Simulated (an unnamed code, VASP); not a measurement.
**Two plane-wave programs on AlO**

Contents of INCAR:

```
ALGO = Normal ; EDIFF = 1E-7
EDIFFG = -0.04 ; ENCUT = 600
GGA = PE ; IBRION = 2
ISIF = 3 ; ISMEAR = 0
ISPIN = 2 ; LASPH = T
LCHARG = F ; LORBIT = 11
LREAL = F ; LWAVE = F
MAGMOM = 0 0 0 1 1 1 ; NELM = 150
NSW = 90 ; PREC = Accurate
SIGMA = 0.1
```

Contents of KPOINTS:

```
k-points
0
Gamma
  4 4 4
```

Contents of POSCAR:

```
AlO
1.0
    5.4871625700      0.0000000000      0.0000000000
    0.0000000000      5.4871625700      0.0000000000
    0.0000000000      0.0000000000      5.4871625700
Al O
3 3
Direct
    0.5000000000      0.0000000000      0.0000000000
    0.0000000000      0.5000000000      0.0000000000
    0.0000000000      0.0000000000      0.5000000000
    0.0000000000      0.5000000000      0.5000000000
    0.5000000000      0.0000000000      0.5000000000
    0.5000000000      0.5000000000      0.0000000000
```

Input for the unnamed code:

```yaml
crystal:
  lattice:
    - [5.48716257, 0.0, 0.0]
    - [0.0, 5.48716257, 0.0]
    - [0.0, 0.0, 5.48716257]
  atoms:
    - { symbol: Al, position: [0.5, 0.0, 0.0] }
    - { symbol: Al, position: [0.0, 0.5, 0.0] }
    - { symbol: Al, position: [0.0, 0.0, 0.5] }
    - { symbol: O, position: [0.0, 0.5, 0.5], spin: 1.0 }
    - { symbol: O, position: [0.5, 0.0, 0.5], spin: 1.0 }
    - { symbol: O, position: [0.5, 0.5, 0.0], spin: 1.0 }
basis:
  ecutwfc: 420
kpoints:
  mp_grid: { grid: [4, 4, 4] }
hamiltonian:
  xc: pbe
scf:
  occupations: { method: gaussian, width: 0.1 }
  lower_state_search: "off"
output:
  forces: true
  stress: true
  eigenvalues: true
  populations: true
magnetization:
  spin_polarized: true
relax:
  adjacent_minimum: "off"
  f_tol: 0.04
  max_steps: 70
  cell: { stress_tol: 0.4 }
```

Alike in both runs: task relaxation of cell and atoms; functional PBE; k mesh 4 × 4 × 4; occupations gaussian, width 0.1 eV; collinear spin.

|  | VASP | unnamed code |
| --- | --- | --- |
| version | VASP 6.6.1 | unnamed code |
| potentials or method | VASP PAW PBE potentials, release 64 (Al, O) | scalar-relativistic, plane waves, PAW |
| plane-wave cutoff (eV) | 600 | 420 |
| valence electrons in the cell | 27 | 27 |

The unnamed code gave:

| Item | Value |
| --- | --- |
| gap on the k mesh at the Fermi level, each at its own relaxed structure (eV) | none |
| net moment per atom (μB) | 0.00 |
| relaxed volume (Å³/atom) | 10.30 |
| relaxed cell length with the largest relative difference (Å) | 3.953 |
| energy change over the relaxation (meV/atom) | -2426 |

Q: Which values does VASP return?

A: gap on the k mesh at the Fermi level, each at its own relaxed structure (eV): none; net moment per atom (μB): 0.00; relaxed volume (Å³/atom): 10.29; relaxed cell length with the largest relative difference (Å): 3.952; energy change over the relaxation (meV/atom): -2446.

A gap of «none» marks a metal or a gap that the smearing closes. The unnamed code warned: «seeded_moment_not_kept».

Caveats: the volume moved by over 15 % (VASP).

How long it took:

|  | unnamed code | VASP |
| --- | --- | --- |
| wall time | 57 s | not given |
| run on | 1 thread | 1 core |
| processor | Intel Xeon Platinum 8223CL (Skylake/Cascade Lake) | Intel Xeon Platinum 8259CL (Skylake/Cascade Lake) |
| launch command | `dft run input.yaml --threads 1 --pin off --max-ram 2048MiB --backend cpu --events-out ev --progress --plain --runs-dir out` | `mpirun -np 1 vasp_std > vasp.out` |

Each time is that of a single run on a shared host, so it is rough. The unnamed code's time covers its whole relaxation, of 12 steps. The unnamed code was a development build. These times show the scale of the cost.
